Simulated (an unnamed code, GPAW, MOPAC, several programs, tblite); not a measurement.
# SnF2 (2H monolayer) from semi-empirical methods to plane-wave DFT

SnF2 as a 2H monolayer, relaxed with r2SCAN in the unnamed code, was computed with several methods. The sheet's in-plane cell has a = 3.599 Å, b = 3.599 Å (γ = 120.0°), and its outermost atoms lie 2.51 Å apart along the normal. Sn is surrounded by 6 F at 2.43 Å; F is surrounded by 3 Sn at 2.43 Å and 1 F at 2.51 Å. (Calculated; spin-unpolarised; the phase may be known or hypothetical.)

```xyz
3
Lattice="3.5991 0.0000 0.0000 -1.7996 3.1169 0.0000 0.0000 0.0000 28.5186" Properties=species:S:1:pos:R:3 pbc="T T F"
Sn    0.0000    2.0780    9.0000
F     1.7996    1.0390   10.2568
F     1.7996    1.0390    7.7432
```
The sheet repeats along a and b alone.

Gaps and times are for a single point on this cell. Times are rough, from shared hosts (Arm Neoverse N1), and each method has its own mesh and cell size. PM6 (MOPAC), PM7 (MOPAC), GFN1-xTB (tblite), GFN2-xTB (tblite) treat a cluster of cells at its zone centre, which samples few k points: where these miss a band edge, the gap comes out too large for that reason alone. Gaps from k meshes are read at a limited set of points (mesh, symmetry points, PBE's band edges), so each method's own least gap may be somewhat smaller. xTB and the PM methods were fitted mostly to molecules, and can miss a solid's gap by electronvolts. Minimal bases can be far off for gaps. GLLB-SC's gap includes the derivative discontinuity. d marks a direct gap, i an indirect one (no mark: not told apart), a dash a value that wasn't computed or didn't pass its checks.

```csv
method,kind,gap (eV),atoms computed,processor time
PM6 (MOPAC),semi-empirical,6.71,27,
PM7 (MOPAC),semi-empirical,6.07,27,
GFN1-xTB (tblite),tight binding,4.94,27,
GFN2-xTB (tblite),tight binding,4.95,27,
light PBE (260 eV and a coarse mesh),light plane-wave,2.36 i,3,6.9 s
PBE/single zeta (GPAW),small basis,1.68 i,3,
PBE,semilocal,2.34 i,3,26 s
r2SCAN,semilocal,2.53 i,3,65 s
GLLB-SC (GPAW),model potential,3.91,3,
```

Against r2SCAN (2.53 eV) and with closed or daggered gaps left aside, the nearest gap at the points sampled is that of light PBE (260 eV and a coarse mesh) (-0.17 eV) and the farthest that of PM6 (MOPAC) (+4.18 eV). r2SCAN is only a yardstick of convenience: semilocal gaps usually lie below measured ones, which GLLB-SC and hybrids aim to mend.

No spin-orbit coupling is included; it can move band edges with weight on the heavy atoms by tenths of an eV.
